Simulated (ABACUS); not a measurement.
**TiP in ABACUS: the effect of functional**

TiP:

```
CELL_PARAMETERS angstrom
0.00000 2.77530 2.77530
2.77530 0.00000 2.77530
2.77530 2.77530 0.00000
ATOMIC_POSITIONS crystal
Ti 0.50000 0.50000 0.50000
P 0.25000 0.25000 0.25000
```

The cell was built by a generator and needn't be a form met in nature.

Alike in all runs:

| Property | Result |
| --- | --- |
| Program | ABACUS 3.10.1 |
| Task | single point |
| Potentials or basis | SG15 ONCV 1.2 PBE |
| Cutoff | 1143 eV |
| Density cutoff | 4572 eV |
| Basis | plane waves |
| k mesh | 6 × 6 × 6 |
| Occupations | fermi-dirac, width 0.05 eV |
| Spin | no spin polarisation |

```tsv
functional	pressure (GPa)
LDA	-4.2
PBEsol	-2.5
SCAN	-1.3
TPSS	?
```

Question: What does the run with functional TPSS give?

Answer: Pressure 0.0 GPa.

Caveats: the potentials were made for another functional, which shifts forces and pressure.

Wall-clock times with 2 atoms in the input: LDA band structure, 14 s; PBEsol band structure, 16 s; TPSS band structure, 35 s; SCAN band structure, 47 s. They ran on 4 MPI ranks of AMD EPYC 7571. This isn't a like-for-like benchmark. The hosts were shared with other jobs, which can slow a run.
